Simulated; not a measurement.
Equilibrium volume of GeS by functional

```xyz
2
Lattice="0.0000 2.7180 2.7180 2.7180 0.0000 2.7180 2.7180 2.7180 0.0000" Properties=species:S:1:pos:R:3 pbc="T T T"
Ge    0.0000    0.0000    0.0000
S     2.7180    2.7180    2.7180
```

The structure comes from a relaxation in the same program, started in the rocksalt type, and has space group Fm-3m. Whether it is a known phase or the ground state wasn't checked.

All-electron LAPW, scalar-relativistic.

Sampling and basis: a Γ-centred 14×14×14 k mesh, Fermi–Dirac smearing of 0.05 eV, basis error target 1 meV/atom, no spin polarisation.

With PBE, a Birch–Murnaghan fit over five volumes gives V0 = 20.08 Å³/atom, B0 = 63.1 GPa and B0′ = 3.89. At the listed cell (20.08 Å³/atom) the functionals give these pressures:

```
functional  P (GPa)
       PBE     0.01
       LDA    -5.13
    PBEsol    -3.51
    r²SCAN    -1.50
```

(1) Taking the stiffness at this cell, B = B0 + B0′P = 63.2 GPa, to hold for all functionals, estimate each one's zero-pressure volume for this shape.

Results:

(1) Murnaghan's form from the cell, V0 = V (1 − B0′P/B)^(−1/B0′), gives LDA 18.71, PBEsol 19.09, r²SCAN 19.63 Å³/atom, against 20.08 for PBE; in length, LDA -2.3 %, PBEsol -1.7 %, r²SCAN -0.8 % from PBE. Each functional's own stiffness differs, by 20 to 30 % at times, and the shifts of volume are uncertain by as much.

Cost: 8 timed runs behind this (inputs of 2 atoms) took 13 to 20 s of wall time each (median 15 s), on one thread (processor not recorded). The program was a development build.
